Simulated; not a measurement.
All numbers below come from DFT PBE, scalar-relativistic, plane waves, PAW. Settings: cutoff 420 eV, Γ-centred meshes spaced at most about 0.3 Å⁻¹ (2π included), Gaussian smearing. No spin polarisation in the final relaxations.

These are static total energies at zero pressure. All come from trial cells, and lower structures may exist.

Question: These unrelaxed guesses for ScAl3N4 are each relaxed within their symmetry. Order them by the energy at which they end, lowest first.
A.

```xyz
8
Lattice="-2.3697 2.3697 4.7393 2.3697 -2.3697 4.7393 2.3697 2.3697 -4.7393" Properties=species:S:1:pos:R:3 pbc="T T T"
Sc    0.0000    0.0000    4.7393
Al    0.0000    2.3697    2.3697
Al    2.3697    0.0000    2.3697
Al    0.0000    0.0000    0.0000
N     0.0000    2.3697    0.0000
N     2.3697    0.0000    0.0000
N     0.0000    0.0000    2.3697
N     0.0000    0.0000    7.1090
```

B.

```xyz
8
Lattice="3.3512 0.0000 0.0000 0.0000 3.3512 0.0000 0.0000 0.0000 9.4787" Properties=species:S:1:pos:R:3 pbc="T T T"
Sc    1.6756    1.6756    0.0000
Al    0.0000    0.0000    7.1090
Al    0.0000    0.0000    2.3697
Al    1.6756    1.6756    4.7393
N     0.0000    0.0000    0.0000
N     1.6756    1.6756    2.3697
N     0.0000    0.0000    4.7393
N     1.6756    1.6756    7.1090
```

C.

```xyz
8
Lattice="-2.3697 2.3697 4.7393 2.3697 -2.3697 4.7393 2.3697 2.3697 -4.7393" Properties=species:S:1:pos:R:3 pbc="T T T"
Sc    0.0000    0.0000    0.0000
Al    0.0000    2.3697    2.3697
Al    0.0000    0.0000    4.7393
Al    2.3697    0.0000    2.3697
N     1.1848   -1.1848    3.5545
N     1.1848    1.1848    5.9242
N    -1.1848    1.1848    3.5545
N     1.1848    1.1848    1.1848
```

D.

```xyz
8
Lattice="3.3716 0.0000 0.0000 -1.6858 2.9199 0.0000 0.0000 0.0000 10.8132" Properties=species:S:1:pos:R:3 pbc="T T T"
Sc    1.6858    0.9733    2.6995
Al    1.6858    0.9733    8.1061
Al    0.0000    1.9466    5.4028
Al    0.0000    1.9466   10.8094
N     1.6858    0.9733    4.7617
N     1.6858    0.9733   10.1683
N     0.0000    1.9466    2.0584
N     0.0000    1.9466    7.4650
```

Answer: D (ends in P3m1, 0 meV/atom), C (ends in I-42m, 21 meV/atom), B (ends in P4/mmm, 98 meV/atom), A (ends in I4/mmm, 114 meV/atom).

Cells relaxed within their symmetry can be saddle points. Some types were kept out of the candidates beforehand, so the set may lack a known form.

Timing: 4 of the runs behind this (PBE cell relaxation; inputs of 8 atoms) needed 33 to 68 s of wall time each, on one thread of Arm Neoverse V1. Launch command: `dft run input.yaml --threads 1 --pin off --max-ram 2560MiB --backend cpu --events-out ev --progress --plain --runs-dir out`. The hosts were shared with other jobs. The program was a development build.
